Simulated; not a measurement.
# WO₃ at a changed volume — coordination and 17O quadrupole coupling

Cell: an entry of the Crystallography Open Database (COD), relaxed with PBE at fixed cell and then changed (volume scaled by 1.06, ions relaxed).

Space group P4/ncc:1 (No. 130); a = 5.3922, c = 8.0168 Å.

| site | Wyckoff | site symmetry | x | y | z |
| --- | --- | --- | --- | --- | --- |
| W | 4c | 4.. | 0.5000 | 0.0000 | 0.2817 |
| O5 | 8f | ..2 | 0.2490 | 0.7510 | 0.2500 |
| O13 | 4c | 4.. | 0.5000 | 0.0000 | 0.0006 |

One atom of each set is listed.

Method: Kohn–Sham DFT, PBE, plane waves and PAW, scalar-relativistic, 420 eV cutoff, Γ-centred 5×5×3 k-points, Fermi–Dirac smearing 0.02 eV.

Q(17O) = -25.58 mb.

Problem. Order the O environments from the weakest to the strongest quadrupole coupling.
A. O13: 2 W at 1.75–2.25 Å, angle 180°
B. O5: 2 W at 1.92 Å, angle 180°

Solution. A (1.15 MHz, η = 0.00), B (3.19 MHz, η = 0.31).

An axis of threefold or higher order runs through O13, so V_zz lies along it and η is zero. At O5 V_zz points along the line of its two bonds (within 12°). Like point charges on the first shell alone (each adding as 1/d³) would give the same order.

Without spin–orbit coupling the gradients at and beside W can be off by some per cent, at some sites by more.

Run time: the run behind this (16 atoms in its input) took 28 s (wall time) on 4 threads of Intel Xeon Platinum 8259CL (Skylake/Cascade Lake), with a peak memory of 0.88 GiB. The command was `dft run input.yaml --threads 4 --pin off --max-ram 8192MiB --backend cpu --events-out ev --progress --plain --runs-dir out`. The host was shared, so the time is rough. The program was a development build.
